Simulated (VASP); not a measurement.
# PbS, self-consistent run: which settings are enough?

PbS, molecule in box, 2 atoms in the cell. AM05; PAW potentials S, Pb_d (PBE set). VASP 6.6.1.

Wanted: energy within 1 meV/atom.

What the run is for: comparing ways to reach the ground state.

POSCAR:
```
PbS
1.0
    9.0000000000      0.0000000000      0.0000000000
    0.0000000000      9.0000000000      0.0000000000
    0.0000000000      0.0000000000     12.0000000000
S Pb
1 1
Direct
    0.5014444400      0.5023333300      0.4075473800
    0.5014444400      0.5023333300      0.5981192900
```

## Way to the ground state

| Way to the ground state | Energy less reference (meV/atom) | Time (s) |
|---|---|---|
| PBE orbitals, then damped steps (TIME 0.5) (time of both runs) | 0.0 | 154 |
| PBE orbitals, then all bands at once (ALGO All, ISEARCH 1) (time of both runs) | 0.0 | 189 |
| plain run (ALGO Normal) | crashed | 160 |
| PBE orbitals, then ALGO Normal (time of both runs) | no result | 515 |
| ALGO Fast | no result | 524 |
| all bands at once from scratch | 0.0 | 258 |
| PBE orbitals, then damped steps (TIME 0.2) (time of both runs) | 0.0 | 204 |
| linear mixing | crashed | 294 |

VASP's message at the runs that stop: EDDAV: Call to ZHEGV failed. Returncode = 10 2 16.

VASP's message at the runs that stop: ERROR FEXCP: supplied Exchange-correletion table is too small, maximal index : 4278.

## Question

For each series: keep the first row unless others stay within half of the tolerance and take at least 30 % less time, and then take the fastest.

## Answer

- Way to the ground state: PBE orbitals, then damped steps (TIME 0.5) (time of both runs)

## The input

INCAR.step1:
```
SYSTEM = PbS
ISMEAR   = 0              ! smearing method
SIGMA    = 0.03           ! smearing width, eV
LWAVE    = .TRUE.         ! write WAVECAR
LCHARG   = .TRUE.         ! write CHGCAR
ISIF     = 0              ! what is computed and relaxed
NELM     = 100            ! most SCF steps
ALGO     = Normal         ! electronic algorithm
PREC     = Accurate       ! precision mode
LASPH    = .TRUE.         ! aspherical terms in the spheres
LREAL    = .FALSE.        ! projectors in reciprocal space
EDIFF    = 1E-5           ! SCF threshold, eV
GGA_COMPAT= .FALSE.      
ENCUT    = 400            ! plane-wave cutoff, eV
EFERMI   = MIDGAP       
NELMDL   = -8           
GGA      = PE             ! functional
```

INCAR.step2, as INCAR.step1 but for:
```
- LWAVE = .TRUE.
- LCHARG = .TRUE.
- ALGO = Normal
- EDIFF = 1E-5
- GGA = PE
+ GGA = AM
+ LWAVE = .FALSE.
+ LCHARG = .FALSE.
+ ALGO = Damped
+ EDIFF = 1E-6
+ ISTART = 1
+ TIME = 0.5
```

KPOINTS:
```
k-points
0
Gamma
  1 1 1
```

Commands (each step's output is kept before the next begins):
```
cat potpaw_PBE.64/S/POTCAR potpaw_PBE.64/Pb_d/POTCAR > POTCAR
cp INCAR.step1 INCAR
mpirun -np 1 vasp_gam > vasp.out
cp INCAR.step2 INCAR
mpirun -np 1 vasp_gam > vasp.out
```

The chosen input took VASP 6.6.1 154 s on 1 core (Intel Xeon Platinum 8259CL @ 2.50GHz (Skylake/Cascade Lake)), a shared host.
